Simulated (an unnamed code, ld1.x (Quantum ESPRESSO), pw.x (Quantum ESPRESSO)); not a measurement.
P: does the RRKJ potential hold in the solid?

- Element: phosphorus (P)
- Generator: ld1.x (Quantum ESPRESSO) 7.5
- Type: norm-conserving RRKJ (Kleinman–Bylander form)
- Functional: PBE
- Relativity: scalar-relativistic
- Frozen core: [Ne]
- Valence charge: 5
- Reference configuration: 3s2 3p1 (charge +2)
- Partial waves: 3p (bound): rc 1.75 bohr; 3d channel at 0.25 Ry: rc 1.40 bohr; 3s (bound): rc 1.30 bohr
- Local potential: the s channel
- Core correction: a·sin(br)/r model core inside 1.25 bohr
- rho0: 0.02

Crystal test: diamond P in pw.x 7.5, no spin, 8³ k-points, Fermi–Dirac smearing 0.01 Ry, cutoffs 110/440 Ry. The reference is all-electron LAPW (unnamed code) with the same functional, mesh and smearing; V0 and B0 come from Birch–Murnaghan fits to the pressures at five volumes. Errors are pseudo minus all-electron; Δ is the rms difference of the E(V) curves that follow from these fits, minima aligned, over ±6 % about the mean V0. Mesh and smearing are coarse, so the numbers serve the comparison and aren't converged zero-temperature values; the lattice is a test structure that the element need not adopt.

All-electron: a0 = 5.504 Å (V0 = 20.84 Å³/atom), B0 = 41.6 GPa.

How far does the potential miss the all-electron equation of state?

mean pressure error (GPa): -0.23; a0 (Å): 5.494; a0 error (%): -0.18; B0 error (%): +1.0; Δ (meV/atom): 1.0.

| V (Å³/atom) | P all-electron (GPa) | P pseudo (GPa) |
| --- | --- | --- |
| 19.902 | 1.99 | 1.76 |
| 20.425 | 0.85 | 0.62 |
| 20.949 | -0.21 | -0.44 |
| 21.473 | -1.21 | -1.44 |
| 21.996 | -2.14 | -2.37 |

At the middle volume, how do free energy and pressure move when the wave cutoff is lowered (ecutrho kept at four times it)?

| cutoff (Ry) | shift of F (meV/atom) | shift of P (GPa) |
| --- | --- | --- |
| 50 | +25.4 | -0.39 |
| 66 | +17.3 | -0.16 |
| 88 | +3.5 | -0.20 |

The run at the middle volume (29 k-points, 8 iterations) took about 69 s on one core of a shared host (Neoverse-N1, 64 threads, 124 GiB, load 59).
